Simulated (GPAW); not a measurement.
**TiSe in GPAW: convergence with plane-wave cutoff (eV)**

The system is TiSe.

```
CELL_PARAMETERS angstrom
3.20359 0.00000 0.00000
0.00000 3.20359 0.00000
0.00000 0.00000 3.20359
ATOMIC_POSITIONS crystal
Ti 0.99961 0.00371 0.00308
Se 0.52056 0.52186 0.48122
```

The cell was built by a generator and needn't be a form met in nature.

The cell isn't the ideal one: atoms moved at random, drawn with an rms of 0.05 Å.

| Property | Result |
| --- | --- |
| Program | GPAW 26.7.0 |
| Task | convergence study |
| Functional | PBE |
| Potentials or basis | GPAW PAW data sets (gpaw-data 1.2.1) |
| Cutoff | 200 eV |
| Basis | pw |
| k mesh | 5 × 5 × 5 |
| Occupations | fermi-dirac, width 0.05 eV |
| Spin | no spin polarisation |

These are the settings of the first run; the series varies plane-wave cutoff (eV), with any setting tied to it.

Hardware: 1 thread of Arm Neoverse V2 (shared host).

| plane-wave cutoff (eV) | energy less the tightest run, at zero smearing (meV/atom) | pressure (GPa) | largest force (eV/Å) | SCF cycles | CPU time (s) | peak memory (GiB) |
| --- | --- | --- | --- | --- | --- | --- |
| 200 | 467.63 | -15.17 | 0.223 | 9 | 5.8 | 0.12 |
| 250 | 240.44 | -1.27 | 0.272 | 9 | 6.5 | 0.12 |
| 300 | 173.33 | -2.21 | 0.282 | 9 | 7.9 | 0.13 |
| 350 | 98.30 | -1.98 | 0.273 | 9 | 8.5 | 0.13 |
| 400 | 55.96 | -0.62 | 0.272 | 9 | 9.5 | 0.13 |
| 500 | 32.95 | 0.41 | 0.270 | 9 | 16 | 0.15 |
| 600 | 21.59 | 0.20 | 0.270 | 9 | 15 | 0.16 |
| 800 | 3.30 | 0.49 | 0.270 | 9 | 26 | 0.18 |
| 1000 | 0.00 | 0.67 | 0.270 | 9 | 32 | 0.21 |

Against the tightest run, the largest force stays within 0.005 eV/Å from 350 on. Not settled before the last step: the energy (to 1 meV/atom), the pressure (to 0.1 GPa). The tightest run that finished is the yardstick and may itself not be fully converged.

Caveat, for the tightest run too: the k mesh is coarse (spacing up to 0.39 Å⁻¹), so the values aren't converged.
